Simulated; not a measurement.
## UB12-type ThB₁₂

Computed with an electronic-structure code (plane waves, PAW, 420 eV cutoff): PBE, scalar-relativistic, no spin polarisation, 6×6×6 k-mesh, Gaussian smearing of 0.05 eV; PAW files: the program's generated set soft_2.

```yaml
crystal:
  lattice:
    - [0.00000, 3.79884, 3.79884]
    - [3.79884, 0.00000, 3.79884]
    - [3.79884, 3.79884, 0.00000]
  atoms:
    - { symbol: Th, position: [0.00000, 0.00000, 0.00000] }
    - { symbol: B, position: [0.83723, 0.50000, 0.50000] }
    - { symbol: B, position: [0.16277, 0.50000, 0.50000] }
    - { symbol: B, position: [0.50000, 0.16277, 0.83723] }
    - { symbol: B, position: [0.50000, 0.83723, 0.16277] }
    - { symbol: B, position: [0.50000, 0.50000, 0.83723] }
    - { symbol: B, position: [0.16277, 0.83723, 0.50000] }
    - { symbol: B, position: [0.83723, 0.16277, 0.50000] }
    - { symbol: B, position: [0.50000, 0.50000, 0.16277] }
    - { symbol: B, position: [0.50000, 0.83723, 0.50000] }
    - { symbol: B, position: [0.16277, 0.50000, 0.83723] }
    - { symbol: B, position: [0.50000, 0.16277, 0.50000] }
    - { symbol: B, position: [0.83723, 0.50000, 0.16277] }
```

The start was a prototype's sites filled with these elements, not a measured cell.

The cell above was scaled in volume, and the atoms were relaxed at each volume within its symmetry. Energies are counted from the cell above.

The cell is relaxed to zero pressure at this level.

```json
{"V (Å³/atom)": "8.10", "ΔE (meV/atom)": "10.5", "P (GPa)": "10.2"}
{"V (Å³/atom)": "8.27", "ΔE (meV/atom)": "2.6", "P (GPa)": "4.9"}
{"V (Å³/atom)": "8.43", "ΔE (meV/atom)": "0.0", "P (GPa)": "0.1"}
{"V (Å³/atom)": "8.60", "ΔE (meV/atom)": "?", "P (GPa)": "?"}
{"V (Å³/atom)": "8.77", "ΔE (meV/atom)": "9.0", "P (GPa)": "-8.3"}
{"V (Å³/atom)": "9.02", "ΔE (meV/atom)": "26.5", "P (GPa)": "-13.7"}
```

Q: Fill in the withheld row.

A: ΔE (meV/atom): 2.3, P (GPa): -4.3.

Q: What do the points give for the equilibrium volume, the bulk modulus and its pressure derivative (third-order Birch–Murnaghan)?

A: V0 = 8.44 Å³/atom, B0 = 231 GPa, B0′ = 3.7.

B0·V0 = 230.5 GPa × 8.44 Å³ = 12.14 eV/atom sets the scale: near the minimum ΔE ≈ ½ B0 V0 x², with x = V/V0 − 1, and a pressure of 2.3 GPa squeezes the volume by about 1 %. At the ends of the curve: x = −4.0 % predicts 9.9 meV/atom and the run gives 10.5; x = +7.0 % predicts 29.5 meV/atom and the run gives 26.5. Compression costs more and expansion less than the parabola says, since the crystal stiffens as it shrinks; B0′ measures that.

Spin–orbit coupling, which matters for such heavy elements, is left out. The run is a metal.

Wall time of the runs with 13 atoms in the input, where recorded: PBE relaxation (5 runs), 8.6 to 16 s each; PBE single point, 13 s. They ran on 8 threads (processor not recorded). This isn't a like-for-like benchmark. The program was a development build.
